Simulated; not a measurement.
Method: DFT PBE, scalar-relativistic, plane waves, PAW. All cells share a 420 eV cutoff and Γ-centred k meshes spaced at most about 0.3 Å⁻¹ (about 0.25 or finer for metals, 2π included). No spin polarisation.

Each guess is relaxed in cell and atoms at zero pressure, on a coarse mesh first where it starts far from rest and then on a converged one. The steps can't lower the symmetry of the start, but it can rise. Energies are static (0 K, no zero-point motion).

Two unrelaxed guesses for SiAs₄:

A.

```xyz
5
Lattice="4.8356 0.0000 0.0000 0.0000 4.8356 0.0000 0.0000 0.0000 4.8356" Properties=species:S:1:pos:R:3 pbc="T T T"
Si    2.4178    2.4178    2.4178
As    0.0000    0.0000    0.0000
As    2.4178    2.4178    0.0000
As    2.4178    0.0000    2.4178
As    0.0000    2.4178    2.4178
```

B.

```xyz
5
Lattice="-2.9811 2.9811 2.9811 2.9811 -2.9811 2.9811 2.9811 2.9811 -2.9811" Properties=species:S:1:pos:R:3 pbc="T T T"
Si    0.0000    0.0000    0.0000
As    1.4905    1.4905   -1.4905
As   -1.4905    1.4905    1.4905
As    1.4905    1.4905    1.4905
As    1.4905   -1.4905    1.4905
```

Task: Which guess leads to the lower structure, and by how much?

Result: B ends lower, by 295 meV/atom. A: Pm-3m at 22.6 Å³/atom → Pm-3m at 21.4 Å³/atom; B: Im-3m at 21.2 Å³/atom → Im-3m at 21.4 Å³/atom. Counting As atoms around Si (those within 1.25 times the shortest such distance or 1.15 times the sum of covalent radii, 1.27 where that leaves under three), the end of A has Si 6 and the end of B has Si 8. End of A. Conventional cell: a = 4.745 Å. Si is surrounded by 6 As at 2.37 Å; As on a site of symmetry m-3m has 12 As at 3.36 Å (long against the sum of covalent radii); around As on a site of symmetry 4/mmm lie 2 Si at 2.37 Å and 12 As at 3.36 Å. End of B. Conventional cell: a = 5.981 Å. Si is surrounded by 8 As at 2.59 Å; As is surrounded by 2 Si at 2.59 Å and 6 As at 2.99 Å.

Ends held by symmetry can be saddle points. Neither end is the lowest form computed: that has space group P-3m1 (No. 164) and lies 240 meV/atom below the better end. Even the lowest of the cells shown lies +0.46 eV/atom against the elements. Some structure types and database cells were kept out of the candidates from the start, so a known form may be missing.
